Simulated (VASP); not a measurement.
# SnS2 in VASP: one cell, several levels of theory, part 2 of 3

The system is SnS2 built on the CdCl2 prototype, a generated structure that needn't be the ground state.

VASP 6.6.1, plane waves, PAW. Earlier steps stand in the parts before.

### 3 Single point with LDA

INCAR

```
ENCUT = 520.000000
SIGMA = 0.010000
EDIFF = 1.00e-07
GGA = CA
PREC = Accurate
IBRION = -1
ISIF = 2
ISMEAR = 0
NBANDS = 20
NELM = 120
NSW = 0
LASPH = .TRUE.
LCHARG = .TRUE.
LELF = .TRUE.
LWAVE = .FALSE.
LREAL = .FALSE.
```

KPOINTS

```
KPOINTS created by Atomic Simulation Environment
0
Gamma
8 8 8
0 0 0
```

KPOINTS_OPT

```
special points
10
Reciprocal
0.0000000000 0.0000000000 0.0000000000 1
0.5000000000 0.0000000000 0.0000000000 1
0.5000000000 0.1872344083 -0.1872344083 1
0.8127655917 0.5000000000 0.1872344083 1
0.5000000000 0.5000000000 0.5000000000 1
0.3436172042 0.0000000000 -0.3436172042 1
0.6563827958 0.3436172042 0.0000000000 1
0.5000000000 0.5000000000 0.0000000000 1
0.6563827958 0.6563827958 0.1872344083 1
0.1718086021 0.0000000000 -0.1718086021 1
```

POSCAR

```
Sn S
 1.0000000000000000
     1.8307252304451918    1.0569697046097715    6.0176040151792112
    -1.8307252304451918    1.0569697046097715    6.0176040151792112
     0.0000000000000000   -2.1139394092195429    6.0176040151792112
 Sn  S
   1   2
Cartesian
 -0.0000000000000000 -0.0000000000000000  0.0000000000000000
 -0.0000000000000000  0.0000000000000000  4.5554451568981520
  0.0000000000000001  0.0000000000000001 13.4973668886394815
```

Potentials: the recommended LDA PAW datasets, 26 valence electrons in the neutral cell.

Started as:

```
$ mpirun -np 1 vasp_std
```

Standard output, without the iteration lines:

```text
POSCAR found type information on POSCAR SnS
 POSCAR found :  2 types and       3 ions
 LDA part: xc-table for (Slater(with rela. corr.)+CA(PZ))
 , standard interpolation
 POSCAR, INCAR and KPOINTS ok, starting setup
 FFT: planning ... GRIDC
 FFT: planning ... GRID_SOFT
 FFT: planning ... GRID
 WAVECAR not read
 entering main loop
 Start KPOINTS_OPT (optional k-point list driver)
k-point batch [1-10\10]
```

OSZICAR:

```text
N       E                     dE             d eps       ncg     rms          rms(c)
DAV:   1     0.209293157054E+03    0.20929E+03   -0.12266E+04  2676   0.154E+03
DAV:   2     0.968604117190E+01   -0.19961E+03   -0.19123E+03  2748   0.404E+02
DAV:   3    -0.146588504653E+02   -0.24345E+02   -0.23674E+02  3232   0.119E+02
DAV:   4    -0.155482392131E+02   -0.88939E+00   -0.88753E+00  3248   0.238E+01
DAV:   5    -0.155731322494E+02   -0.24893E-01   -0.24889E-01  3716   0.402E+00    0.849E+00
DAV:   6    -0.150909395450E+02    0.48219E+00   -0.91536E-01  3996   0.103E+01    0.596E+00
DAV:   7    -0.150457296349E+02    0.45210E-01   -0.25382E-01  3340   0.313E+00    0.178E+00
DAV:   8    -0.150406836706E+02    0.50460E-02   -0.25772E-02  3592   0.151E+00    0.582E-01
DAV:   9    -0.150402844039E+02    0.39927E-03   -0.20776E-03  3120   0.340E-01    0.154E-01
DAV:  10    -0.150402789250E+02    0.54789E-05   -0.30929E-04  3332   0.116E-01    0.677E-02
DAV:  11    -0.150402802842E+02   -0.13592E-05   -0.25027E-05  3028   0.316E-02    0.154E-02
DAV:  12    -0.150402798775E+02    0.40669E-06   -0.19985E-06  3440   0.924E-03    0.948E-03
DAV:  13    -0.150402800224E+02   -0.14488E-06   -0.58620E-07  3360   0.685E-03    0.202E-03
DAV:  14    -0.150402800112E+02    0.11156E-07   -0.65674E-08  1928   0.163E-03
   1 F= -.15040280E+02 E0= -.15040280E+02  d E =-.135125E-18
       N       E                     dE             ncg
DAV:   1     0.239391442818E+04   -0.68010E+04      408
DAV:   2     0.451120194331E+03   -0.19428E+04      432
DAV:   3     0.206288829553E+03   -0.24483E+03      500
DAV:   4     0.196090546309E+03   -0.10198E+02      500
DAV:   5     0.195781091271E+03   -0.30946E+00      584
DAV:   6     0.195776576559E+03   -0.45147E-02      528
DAV:   7     0.195776464744E+03   -0.11181E-03      584
DAV:   8     0.195776464037E+03   -0.70694E-06      544
DAV:   9     0.195776464024E+03   -0.12647E-07      356
```

Parts of OUTCAR:

```text
k-points           NKPTS =     65   k-points in BZ     NKDIM =     65   number of bands    NBANDS=     20

   NELECT =      26.0000    total number of electrons

   dimension x,y,z NGX =    48 NGY =   48 NGZ =   48
   dimension x,y,z NGXF=    96 NGYF=   96 NGZF=   96

  energy-cutoff  :      520.00
  volume of cell :       69.87
      direct lattice vectors                 reciprocal lattice vectors
     1.830725230  1.056969705  6.017604015     0.273115808  0.157683485  0.055393032
    -1.830725230  1.056969705  6.017604015    -0.273115808  0.157683485  0.055393032
     0.000000000 -2.113939409  6.017604015     0.000000000 -0.315366970  0.055393032

 k-points in reciprocal lattice and weights: KPOINTS created by Atomic Simulation Env
   0.00000000  0.00000000  0.00000000       0.002
   0.12500000  0.00000000  0.00000000       0.012
   0.25000000  0.00000000  0.00000000       0.012
   0.37500000  0.00000000  0.00000000       0.012
   0.50000000  0.00000000  0.00000000       0.006
   0.12500000  0.12500000  0.00000000       0.012
   0.25000000  0.12500000  0.00000000       0.023
   0.37500000  0.12500000  0.00000000       0.023
[... 57 more k-points ...]

 E-fermi :   4.2677

 k-point     1 :       0.0000    0.0000    0.0000
  band No.  band energies     occupation
      1     -16.6706      2.00000
      2     -16.6706      2.00000
      3     -16.6248      2.00000
      4     -16.5979      2.00000
      5     -16.5979      2.00000
      6      -9.5419      2.00000
      7      -7.4787      2.00000
      8      -1.3558      2.00000
      9       3.5534      2.00000
     10       3.5534      2.00000
     11       3.8590      2.00000
     12       3.8590      2.00000
     13       4.1132      2.00000
     14       5.9125      0.00000
     15       7.5898      0.00000
     16       9.2782      0.00000
     17       9.2782      0.00000
     18      12.9858      0.00000
     19      13.1962      0.00000
     20      13.1962      0.00000

 k-point     2 :       0.1250    0.0000    0.0000
  band No.  band energies     occupation
      1     -16.6806      2.00000
      2     -16.6619      2.00000
      3     -16.6179      2.00000
      4     -16.6034      2.00000
      5     -16.5967      2.00000
      6      -9.3642      2.00000
      7      -7.3617      2.00000
      8      -1.3152      2.00000
      9       2.2941      2.00000
     10       3.1031      2.00000
     11       3.1434      2.00000
     12       3.9465      2.00000
     13       4.0552      2.00000
     14       6.7221      0.00000
     15       8.2826      0.00000
     16       9.2000      0.00000
     17       9.6888      0.00000
     18      12.3457      0.00000
     19      13.4910      0.00000
     20      13.5563      0.00000

 k-point     3 :       0.2500    0.0000    0.0000
  band No.  band energies     occupation
      1     -16.7083      2.00000
      2     -16.6463      2.00000
      3     -16.6198      2.00000
      4     -16.5948      2.00000
      5     -16.5884      2.00000
      6      -8.8513      2.00000
      7      -7.0852      2.00000
      8      -1.4864      2.00000
      9       0.8219      2.00000
     10       1.9560      2.00000
     11       2.4390      2.00000
     12       3.8149      2.00000
     13       3.8454      2.00000
     14       6.6545      0.00000
     15       8.8489      0.00000
     16      10.4625      0.00000
     17      10.4814      0.00000
     18      11.5409      0.00000
     19      13.0677      0.00000
     20      14.0197      0.00000

 k-point     4 :       0.3750    0.0000    0.0000
  band No.  band energies     occupation
      1     -16.7379      2.00000
      2     -16.6397      2.00000
      3     -16.6310      2.00000
      4     -16.5747      2.00000
      5     -16.5708      2.00000
      6      -8.0991      2.00000
      7      -6.9024      2.00000
      8      -2.2811      2.00000
      9       0.0640      2.00000
     10       1.5499      2.00000
     11       1.9415      2.00000
     12       3.3484      2.00000
     13       3.6861      2.00000
     14       6.0732      0.00000
     15       8.8586      0.00000
     16      10.8124      0.00000
     17      10.8866      0.00000
     18      11.3812      0.00000
     19      13.1922      0.00000
     20      14.2827      0.00000

 k-point     5 :       0.5000    0.0000    0.0000
  band No.  band energies     occupation
      1     -16.7504      2.00000
      2     -16.6390      2.00000
      3     -16.6355      2.00000
      4     -16.5663      2.00000
      5     -16.5615      2.00000
      6      -7.5222      2.00000
      7      -7.0397      2.00000
      8      -2.7342      2.00000
      9      -0.2750      2.00000
     10       1.7613      2.00000
     11       1.7748      2.00000
     12       2.9630      2.00000
     13       3.6175      2.00000
     14       5.8502      0.00000
     15       8.6502      0.00000
     16      10.9224      0.00000
     17      10.9699      0.00000
     18      11.0917      0.00000
     19      13.5772      0.00000
     20      14.5519      0.00000

 k-point     6 :       0.1250    0.1250    0.0000
  band No.  band energies     occupation
      1     -16.6806      2.00000
      2     -16.6619      2.00000
      3     -16.6179      2.00000
      4     -16.6034      2.00000
      5     -16.5967      2.00000
      6      -9.3586      2.00000
      7      -7.3751      2.00000
      8      -1.2825      2.00000
      9       2.2627      2.00000
     10       3.0659      2.00000
     11       3.1184      2.00000
     12       3.9956      2.00000
     13       4.0907      2.00000
     14       6.7228      0.00000
     15       8.2480      0.00000
     16       9.1759      0.00000
     17       9.7105      0.00000
     18      12.4330      0.00000
     19      13.4385      0.00000
     20      13.4827      0.00000

[... the tables of k-points 7 to 65 left out ...]

  Total       -0.8125523     -0.8125523     -0.5601660      0.0000000     -0.0000000      0.0000000
  in kB      -18.6337970    -18.6337970    -12.8459655      0.0000000     -0.0000000      0.0000000
  external PRESSURE =     -16.7045199 kB  Pullay stress =       0.0000000 kB

 POSITION                                       TOTAL-FORCE (eV/Angst)
 -----------------------------------------------------------------------------------
      0.00000      0.00000      0.00000         0.000000     -0.000000      0.000000
      0.00000      0.00000      4.55545         0.000000     -0.000000      0.064161
      0.00000      0.00000     13.49737         0.000000      0.000000     -0.064161
 -----------------------------------------------------------------------------------
    total drift:                               -0.000000     -0.000000     -0.000000

  FREE ENERGIE OF THE ION-ELECTRON SYSTEM (eV)
  ---------------------------------------------------
  free  energy   TOTEN  =       -15.0402800112 eV

  energy  without entropy=      -15.0402800112  energy(sigma->0) =      -15.04028001
```

Hardware: 1 MPI rank of Intel Xeon Platinum 8488C, shared host.

The levels at the points of KPOINTS_OPT are read from vasprun.xml.

Band energies at the special points (eV, zero at the top of v, the last band that the electrons fill by count):

```csv
point,v−1,v,c,c+1
Γ,-0.37,-0.11,1.69,3.36
L,-1.26,-0.61,1.62,4.42
B1,-0.89,-0.79,2.40,5.16
B,-0.89,-0.79,2.40,5.16
Z,-0.26,-0.26,2.83,3.52
X,-0.92,-0.80,2.44,5.42
Q,-0.92,-0.80,2.44,5.42
```

The LDA gap is 0.92 eV and indirect ((0.17, 0.00, -0.17) to F), with 1.11 eV as the least direct one. The pressure is -1.67 GPa, and the largest force is 0.064 eV/Å, on atom 2 (S).

Axes a, b and c in the maps are those of this run's conventional cell (a, b, c = 3.661, 3.661, 18.053 Å).

Density in a lattice plane of the grid's cell (edges 3.66 and 18.05 Å, at 0.000 of the third edge), which holds Sn and S.

Ten even steps from '0' (-0.03 e/Å³) to '9' (12.47 e/Å³):
```
000000
000000
000000
000000
000000
000000
000000
000000
000000
000000
000000
000000
000000
000000
000000
000000
000000
000000
000000
920002
```
Columns run along the first of these edges and rows up along the second, over one cell in 6 and 20 even steps from the bottom left corner. Atoms in the plane (fractional): Sn at (0.00, 0.00), S at (1.00, 0.25), S at (1.00, 0.75).

ELF in the same plane.

Values, 12 rows by 6 columns:
```
0.13 0.22 0.65 0.75 0.65 0.22
0.42 0.16 0.03 0.04 0.03 0.16
0.30 0.82 0.65 0.08 0.65 0.82
0.29 0.22 0.23 0.32 0.23 0.22
0.02 0.13 0.65 0.81 0.65 0.13
0.00 0.01 0.03 0.04 0.03 0.01
0.02 0.13 0.65 0.81 0.65 0.13
0.29 0.22 0.23 0.32 0.23 0.22
0.30 0.82 0.65 0.08 0.65 0.82
0.42 0.16 0.03 0.04 0.03 0.16
0.13 0.22 0.65 0.75 0.65 0.22
0.37 0.19 0.23 0.12 0.23 0.19
```
Columns run along the first of these edges and rows up along the second, over one cell in 6 and 12 even steps from the bottom left corner. Atoms in the plane (fractional): Sn at (0.00, 0.00), S at (1.00, 0.25), S at (1.00, 0.75).

Both are smooth fields of the valence electrons: close to the nuclei they are not physical.

The highest ELF values outside the cores: 0.93 beside S, off the lines to its neighbours, 0.7 Å from S; 0.87 in the shell around S, 0.8 Å from S.

(Part 2 of 3 ends here.)

Timing: 3 timed runs behind this (inputs of 3 atoms) took 3.8 to 4.1 min of wall time each, on one MPI rank of Intel Xeon Platinum 8488C. Of these: LDA single point, 3.8 min. The machines were shared with other jobs, which can slow a run.
